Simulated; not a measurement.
Relaxed free-standing sheet of AlN (a trial structure of the honeycomb type):

```yaml
crystal:
  lattice:
    - [3.12143, 0.00000, 0.00000]
    - [-1.56072, 2.70324, 0.00000]
    - [0.00000, 0.00000, 28.00000]
  periodic: [true, true, false]
  atoms:
    - { symbol: Al, position: [0.33333, 0.66667, 0.50000] }
    - { symbol: N, position: [0.66667, 0.33333, 0.50000] }
```

Theory: DFT PBE+D3(BJ), scalar-relativistic, plane waves, PAW. Plane waves to 420 eV, a k mesh through Γ of 9×9×1 on the computed 2-atom cell and Gaussian smearing (0.02 eV); no spin polarisation. No periodic images along c.

Q: What do its bands look like near the Fermi level?

A: Path Γ–M–K–Γ, 16 steps a segment, one row in 4; levels in eV from the Fermi level, bands counted among those of the PAW valence electrons:

```tsv
k (1/Å)	point	band 2	band 3	band 4	band 5	band 6	band 7
0.000	Γ	-3.72	-2.17	-2.17	1.46	3.41	3.96
0.290		-3.51	-2.96	-2.29	1.99	3.66	4.31
0.581		-4.45	-2.92	-2.56	3.07	4.23	5.28
0.872		-5.76	-2.81	-2.16	4.22	4.24	6.41
1.162	M	-6.29	-2.90	-1.75	3.88	4.71	6.87
1.330		-6.22	-3.17	-1.72	3.96	5.01	6.94
1.498		-6.00	-3.81	-1.63	4.17	5.71	7.12
1.665		-5.65	-4.54	-1.52	4.45	6.38	7.19
1.833	K	-5.29	-5.07	-1.46	4.60	6.66	6.85
2.169		-5.58	-4.04	-1.81	4.43	5.43	7.36
2.504		-4.71	-2.99	-2.68	3.55	4.38	5.73
2.840		-3.44	-3.15	-2.35	2.14	3.74	4.42
3.175	Γ	-3.72	-2.17	-2.17	1.46	3.41	3.96
```

Band gap: 2.92 eV.

Run time: the PBE+D3(BJ) single point behind this (2 atoms in its input) took 60 s on one thread (processor not recorded). The program was a development build.
